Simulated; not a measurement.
input.yaml

```yaml
crystal:
  lattice:
    - [3.4996524656, 0.0, 0.0]
    - [-1.7498262328, 3.0307879397, 0.0]
    - [0.0, 0.0, 11.207352559]
  atoms:
    - { symbol: Lu, position: [1.0, 0.0, 1.0] }
    - { symbol: Lu, position: [1.0, 1.0, 0.5] }
    - { symbol: Lu, position: [0.3333333333, 0.6666666667, 0.25] }
    - { symbol: Lu, position: [0.6666666667, 0.3333333333, 0.75] }
hamiltonian:
  xc: blyp
  pseudopotentials:
    kind: paw
    paw:
      Lu: "pseudopotentials/Lu.paw"
basis:
  ecutwfc: 420
  fft_grid_basis: typed
kpoints:
  mp_grid: { grid: [14, 14, 4], shift: [0, 0, 0] }
magnetization:
  spin_polarized: false
scf:
  occupations: { method: fermi_dirac, width: 0.1 }
```

Output

```
Engine: dft, x86_64-unknown-linux-gnu
Pseudopotentials: kind: paw
Pseudopotential: Lu, paw, valence charge 25, recommended cutoff 420 eV (normal) 
Functional definition: BLYP
  parameter beta = 0.0042
  parameter a = 0.04918
  parameter b = 0.132
  parameter c = 0.2533
  parameter d = 0.349
  exchange = b88_x(beta = beta)
  correlation = lyp_c(a = a, b = b, c = c, d = d)
Crystal: 4 atoms, lattice volume = 118.873 Å³
Basis set: ecut = 420 eV, 2299 PW (Γ), exchange–correlation on 48×48×150 points (8 copies of the dense FFT grid, shifted against one another)
Bands: 60, of which v1, the nominal top of the filled ones, is band 50 counted from 1 (49 counted from 0)
Symmetry: 24 space group operations
Space group: P63/mmc (ITA 194), of the structure as read, at distance tolerance 4.9e-5 Å
k-points: 72 of 784
Non-local potential: Lu, projectors of the file, l = 0: 3, l = 1: 2, l = 2: 2, l = 3: 3
PAW form: soft (Blöchl's): semilocal exchange-correlation on the pseudo side does not see the compensation charge
PAW frozen core: Lu, regenerated for the run's functional, and the local potential with it (the file was generated under x = pbe(κ = 0.804, μ = 0.2195149727645171), c = pbe(β = 0.06672455060314922))
PAW one-centre angular grid: Lu, 590 points (default); XC on 64 Gauss nodes
Initial density: superposition of atomic densities (neutral atoms: chi_scale 0, normalization atom), corrected by the library's trained network
Initial wavefunctions: pseudopotential atomic-orbital guess
Functional: x = b88, c = lyp
SCF iter   1: F=—  HF=-59023.643215 eV  |F-HF|=—  |Δ(HF+E_count)|=         —  Δρ=5.42e-3  dr2=2.50e-2  ethr=1.77e-3  ⟨swp⟩=6.7  Hψ=16486  notcnv=0
SCF iter   2: F=—  HF=-59023.622989 eV  |F-HF|=—  |Δ(HF+E_count)|=   2.02e-2  Δρ=3.27e-3  dr2=1.18e-2  ethr=2.50e-5  ⟨swp⟩=2.8  Hψ=9133  notcnv=0
SCF iter   3: F=—  HF=-59023.627696 eV  |F-HF|=—  |Δ(HF+E_count)|=   4.71e-3  Δρ=1.97e-3  dr2=4.67e-3  ethr=1.18e-5  ⟨swp⟩=2.1  Hψ=8185  notcnv=0
SCF iter   4: F=—  HF=-59023.622728 eV  |F-HF|=—  |Δ(HF+E_count)|=   4.97e-3  Δρ=8.77e-4  dr2=1.46e-3  ethr=4.67e-6  ⟨swp⟩=3.0  Hψ=10420  notcnv=0
SCF iter   5: F=—  HF=-59023.622718 eV  |F-HF|=—  |Δ(HF+E_count)|=   1.02e-5  Δρ=2.12e-4  dr2=3.58e-5  ethr=1.46e-6  ⟨swp⟩=2.0  Hψ=8215  notcnv=0
SCF iter   6: F=—  HF=-59023.622833 eV  |F-HF|=—  |Δ(HF+E_count)|=   1.15e-4  Δρ=1.41e-4  dr2=1.67e-5  ethr=3.58e-8  ⟨swp⟩=3.0  Hψ=10726  notcnv=0
SCF iter   7: F=—  HF=-59023.622793 eV  |F-HF|=—  |Δ(HF+E_count)|=   4.01e-5  Δρ=9.55e-5  dr2=7.52e-6  ethr=1.67e-8  ⟨swp⟩=3.1  Hψ=9385  notcnv=0
SCF iter   8: F=—  HF=-59023.622762 eV  |F-HF|=—  |Δ(HF+E_count)|=   3.05e-5  Δρ=2.85e-5  dr2=9.59e-7  ethr=7.52e-9  ⟨swp⟩=3.0  Hψ=10729  notcnv=0
SCF iter   9: F=—  HF=-59023.622762 eV  |F-HF|=—  |Δ(HF+E_count)|=   6.21e-7  Δρ=1.49e-5  dr2=2.20e-7  ethr=9.59e-10  ⟨swp⟩=2.5  Hψ=8055  notcnv=0
SCF iter  10: F=-59023.622761 eV  HF=-59023.622761 eV  |F-HF|=1.65e-8  |Δ(HF+E_count)|=   9.92e-7  Δρ=1.63e-6  dr2=2.73e-9  ethr=1.00e-10  ⟨swp⟩=5.0  Hψ=18014  notcnv=0
SCF 1 converged in 10 iterations: F = -59023.622761 eV  dr2 = 2.73e-9
SCF converged after 10 iterations
Free energy (F): -59023.622761 eV
Harris-Foulkes:  -59023.622761 eV  (|F-HF|=1.65e-8)
Internal energy: -59023.412129 eV  (E = F + TS)
E sigma→0 (E₀):  -59023.517445 eV
Entropy (-TS):   -0.210631 eV (-52.658 meV/atom)
Fermi energy:    13.916965 eV
--- Per-component energies (eV) ---
  E_band       = -10.495073
  E_kinetic    = 1671.116733
  E_local      = -27094.279984  (includes V_loc(G=0)·N_el)
  E_nonlocal   = 2291.383213
  E_hartree    = 11355.934845
  E_xc         = -859.066315
  E_vxc        = -1014.044961  (∫ρ·V_xc dr)
  E_paw        = -29606.000113  (= ΣΔE_a)
  E_vpaw       = 1423.457487  (= ΣTr[D̂ρ^β])
  E_aug_tail   = 0.000121  (compensation charges beyond the density's cutoff)
  E_ewald      = -16782.640661
  E_core_change = 0.140031  (= ΣΔE_core)
  E_smearing   = -0.210631  (= −TS)
  E_closure    = 0.000000  (closes the sum)
  Σ components = -59023.622761   (vs F -59023.622761, Δ=0.00e0)
```

Timing: the run behind this (4 atoms in its input) took 25 s of wall time on 2 threads (processor not recorded). The program was a development build.
